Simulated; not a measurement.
**F started midway between two neighbours in cubic perovskite SrTiO3, 41 atoms, charge 0**

All numbers come from an electronic-structure code (PAW, plane waves, no spin–orbit coupling) at the single k point (¼, ¼, ¼) without its symmetry partners. The atoms were relaxed with PBEsol in a fixed cell; other functionals are single points on those atoms unless said otherwise. The valence top and gap of the host come from its small cell on a dense mesh, with the band extrema sought between the mesh points, lined up by the mean potential, PBEsol gap 1.85 eV, r²SCAN gap 2.29 eV.

Cell: a = 7.783 Å, b = 7.783 Å, c = 7.783 Å, α = 90.00°, β = 90.00°, γ = 90.00°.

Nearest atoms after relaxation, from the placed atom (for vacancies from the middle of the vacant sites): Ti at 2.10 Å, O at 2.18 Å, Ti at 2.21 Å, Sr at 2.36 Å, Sr at 2.37 Å, O at 2.40 Å, O at 2.43 Å, O at 2.80 Å.

Chemical potentials μ are those of reference phases of the elements at zero temperature by the same functional (the usual solids, diamond for C, grey Sn, and the molecules H2, N2, O2, F2, Cl2, Br2 and S8).

```csv
functional,E(defect) − E(host) − Σ nμ + q·E_VBM (eV),monopole (eV),alignment (eV),formation energy at E_F = VBM (eV),moment (μB),"wall time, shared host"
PBEsol,0.49,0.00,0.00,0.49,1.0,2.7 min on 7 threads of Neoverse-V2 (relaxation)
r²SCAN,0.61,0.00,0.00,0.61,1.0,49 s on 7 threads of Neoverse-V2
```

r²SCAN one-electron levels near the gap (the ten most localised at most), from the host's valence top:

| level (eV) | spin | filling | atoms sharing it | element of the atom with most weight |
| --- | --- | --- | --- | --- |
| -0.29 | up | 1.00 | 18.5 | spread |
| -0.26 | down | 1.00 | 16.1 | spread |
| -0.24 | up | 1.00 | 17.5 | spread |
| -0.19 | down | 1.00 | 17.7 | spread |
| -0.19 | up | 1.00 | 19.7 | spread |
| -0.16 | up | 1.00 | 16.8 | spread |
| -0.16 | down | 1.00 | 21.4 | spread |
| 0.06 | down | 1.00 | 6.5 | O |
| 0.43 | up | 1.00 | 4.5 | O |
| 2.44 | down | 0.00 | 3.6 | O |

All elements are taken at their own reference at once; growth conditions shift these energies, within the limits that competing phases set.

The ideal cubic host may itself distort, and that gain is in these energies.

One k point and a cell of this size can leave errors of several tenths of an eV in such numbers.
